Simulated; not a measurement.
All numbers below come from DFT PBE, scalar-relativistic, plane waves, PAW, and for the lanthanide a 4f-in-core norm-conserving potential. Cutoff 660 eV, Γ-centred meshes of about 0.25 Å⁻¹ or finer for metals and 0.3 Å⁻¹ for insulators (2π included), Gaussian smearing. No spin polarisation. Cell and atoms relax within the symmetry of the start, first on a coarse mesh.

One candidate of a structure search for PrS2 was a random cell (Amm2), with a guessed size:

```yaml
crystal:
  lattice:
    - [8.11472, 0.00000, 0.00000]
    - [0.00000, 2.91774, 3.71325]
    - [0.00000, -2.91774, 3.71325]
  atoms:
    - { symbol: Pr, position: [0.00000, 0.26766, 0.26766] }
    - { symbol: Pr, position: [0.50000, 0.33522, 0.33522] }
    - { symbol: S, position: [0.76827, 0.17866, 0.49395] }
    - { symbol: S, position: [0.23173, 0.49395, 0.17866] }
    - { symbol: S, position: [0.76827, 0.49395, 0.17866] }
    - { symbol: S, position: [0.23173, 0.17866, 0.49395] }
```

Question: What does it relax into?

Answer: It goes from Amm2 at 29.3 Å³/atom to Cmmm at 25.0 Å³/atom. Conventional cell: a = 5.532 Å, b = 7.137 Å, c = 3.797 Å. Around Pr lie 8 S at 2.95 Å; S is surrounded by 2 S at 2.77 Å and 4 Pr at 2.95 Å.

```cif
data_structure
_symmetry_space_group_name_H-M 'Cmmm'
_symmetry_Int_Tables_number 65
_cell_length_a 5.5315
_cell_length_b 7.1371
_cell_length_c 3.7972
_cell_angle_alpha 90.000
_cell_angle_beta 90.000
_cell_angle_gamma 90.000
_cell_volume 149.91
loop_
_atom_site_label
_atom_site_type_symbol
_atom_site_symmetry_multiplicity
_atom_site_Wyckoff_symbol
_atom_site_fract_x
_atom_site_fract_y
_atom_site_fract_z
_atom_site_occupancy
Pr1 Pr 2 b 0.50000 0.00000 0.00000 1
S1 S 4 f 0.25000 0.25000 0.50000 1
```

Question: Compare it with the best structure found for PrS2 at this level.

Answer: It lies 273 meV/atom above the lowest cell, which is no proven ground state. Space group P2_1/c (No. 14), monoclinic, a = 8.211 Å, b = 4.082 Å, c = 8.125 Å, β = 90.1°. Around Pr lie 9 S at 2.87–3.20 Å; around S on its first site lie 5 Pr at 2.87–3.14 Å; S on its second site has 1 S at 2.16 Å, 4 Pr at 2.89–3.20 Å and 2 S at 3.08 Å. Counting S atoms around Pr (those within 1.25 times the shortest such distance or 1.15 times the sum of covalent radii, 1.27 where that leaves under three), the guess's end has Pr 8 and the lowest cell has Pr 9. The lowest cell holds S–S pairs (shortest 2.16 Å); in the guess's end the shortest S–S distance is 2.77 Å. The lowest cell has 22.7 Å³/atom and a gap of 0.36 eV on its mesh, against no gap for the guess's end.

Kohn–Sham gaps at this level usually fall short of measured ones. In Cmmm an odd number of valence electrons (the lanthanide is held trivalent, its 4f shell in the core) allows no gap without spin; another valence of the lanthanide, a larger cell or a magnetic state could open one. Small gaps are read on the mesh alone, and bands can cross between its points. The guess's end is held by its symmetry and can be a saddle point. Some types were kept out of the candidates beforehand, so the set may lack a known form.

The lanthanide is trivalent by construction, without f bands, f moments or other valences.

Time and hardware: 3 of the runs behind this (PBE cell relaxation; inputs of 3 to 12 atoms) took 73 s to 4.9 min of wall time each, on 1 to 4 threads of Intel Xeon Platinum 8375C (Ice Lake). Launch command of the longest: `dft run input.yaml --threads 4 --pin off --max-ram 11264MiB --backend cpu --events-out ev --progress --plain --runs-dir out`. The hosts were shared, so the times are rough. The program was a development build.
